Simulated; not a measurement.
All numbers below come from DFT PBE, scalar-relativistic, plane waves, PAW. Settings: cutoff 420 eV, Γ-centred meshes spaced at most about 0.3 Å⁻¹, and about 0.25 Å⁻¹ or finer for metals (2π included), Gaussian smearing. No spin polarisation.

All energies are static (0 K, no zero-point motion).

Two forms of Be₃Cd₂S were relaxed alike.

A. Space group P-6m2 (No. 187), hexagonal, a = 3.608 Å, c = 11.192 Å. Be on its first site has 3 Be at 2.08 Å and 6 Cd at 2.62 Å; around Be on its second site lie 3 S at 2.08 Å and 6 Be at 3.61 Å; Be on its third site has 3 Be at 2.08 Å and 6 Cd at 2.62 Å; Cd has 6 Be at 2.62 Å and 1 Cd at 3.16 Å; S is surrounded by 3 Be at 2.08 Å.

B. Space group P6/mmm (No. 191), hexagonal, a = 4.683 Å, c = 7.756 Å. Be on a site of symmetry 6mm has 1 S at 1.86 Å, 1 Be at 2.02 Å and 6 Cd at 3.37 Å; around Be on a site of symmetry 6/mmm lie 2 Be at 2.02 Å and 6 Cd at 2.70 Å; around Cd lie 3 Cd at 2.70 Å, 3 Be at 2.70 Å and 6 Be at 3.37 Å; S is surrounded by 2 Be at 1.86 Å.

Question: Which would you expect to be lower, and how large is the difference?

Answer: A is lower, by 167 meV/atom. A has space group P-6m2 (No. 187), 21.0 Å³/atom and no gap on its mesh; B has space group P6/mmm (No. 191), 24.6 Å³/atom and no gap. Counting Be or Cd atoms around S (for each partner element, those within 1.25 times its shortest distance or 1.15 times the sum of covalent radii, where it is the nearest in units of that sum or under 1.3), A has S 3 and B has S 2. Even the lower one lies +0.19 eV/atom against the reference forms of the elements (uncorrected), so neither is stable at this level. Both come from invented guesses.

Cells relaxed within their symmetry can be saddle points.
